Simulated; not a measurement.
What a trial cell of ReF3 relaxes into

These are results of DFT PBE, scalar-relativistic, plane waves, PAW, not measurements. Cutoff 420 eV, Γ-centred k mesh, Gaussian smearing, collinear spin, first started from parallel moments.

The start puts ReF3 on the BiF3 (D0_3) structure type (Fm-3m, No. 225), with Re in place of Bi, at a guessed volume.

```yaml
crystal:
  lattice:
    - [0.00000, 2.97701, 2.97701]
    - [2.97701, 0.00000, 2.97701]
    - [2.97701, 2.97701, 0.00000]
  atoms:
    - { symbol: Re, position: [0.00000, 0.00000, 0.00000] }
    - { symbol: F, position: [0.50000, 0.50000, 0.50000] }
    - { symbol: F, position: [0.25000, 0.25000, 0.25000] }
    - { symbol: F, position: [0.75000, 0.75000, 0.75000] }
```

Cell and atoms relax at zero pressure; the relaxation can't lower the symmetry of the start. After a coarse first stage the cell is made exact in the group found at 0.06 Å.

Formation energies are uncorrected and refer to the elements' standard structures at the same level (F₂ as a molecule).

(1) What does it relax into?

(2) What are its volume, energy, gap and moment?

Answers

(1) It keeps Fm-3m (No. 225). The result has the BiF3 (D0_3) structure. Conventional cell: a = 5.521 Å. Re has 8 F at 2.39 Å and 6 F at 2.76 Å; F on Wyckoff site b (1 atom of the primitive cell) is coordinated by 8 F at 2.39 Å and 6 Re at 2.76 Å; F on Wyckoff site c (2 atoms of the primitive cell) has 4 F at 2.39 Å, 4 Re at 2.39 Å and 6 F at 2.76 Å.

```cif
data_structure
_symmetry_space_group_name_H-M 'Fm-3m'
_symmetry_Int_Tables_number 225
_cell_length_a 5.5215
_cell_length_b 5.5215
_cell_length_c 5.5215
_cell_angle_alpha 90.000
_cell_angle_beta 90.000
_cell_angle_gamma 90.000
_cell_volume 168.33
loop_
_atom_site_label
_atom_site_type_symbol
_atom_site_symmetry_multiplicity
_atom_site_Wyckoff_symbol
_atom_site_fract_x
_atom_site_fract_y
_atom_site_fract_z
_atom_site_occupancy
Re1 Re 4 a 0.00000 0.00000 0.00000 1
F1 F 4 b 0.50000 0.00000 0.00000 1
F2 F 8 c 0.25000 0.75000 0.75000 1
```

(2) The volume per atom is 10.52 Å³, the density is 9.60 g/cm³ and the energy over the elements is -0.52 eV/atom. The gap on the 14×14×14 mesh is 0 eV (a metal) and the net moment per atom is 1.00 μB. The largest site moment is 2.79 μB.

The final run used a 14×14×14 mesh on its 4-atom cell and 0.10 eV smearing. The k mesh leaves about 4 meV/atom of noise in metals. Spin–orbit coupling is left out. A structure relaxed within its symmetry needn't be a true minimum.

Cost: 3 runs of about 0.8 core-minutes in all, on Intel Xeon Platinum 8375C (Ice Lake) (shared hosts).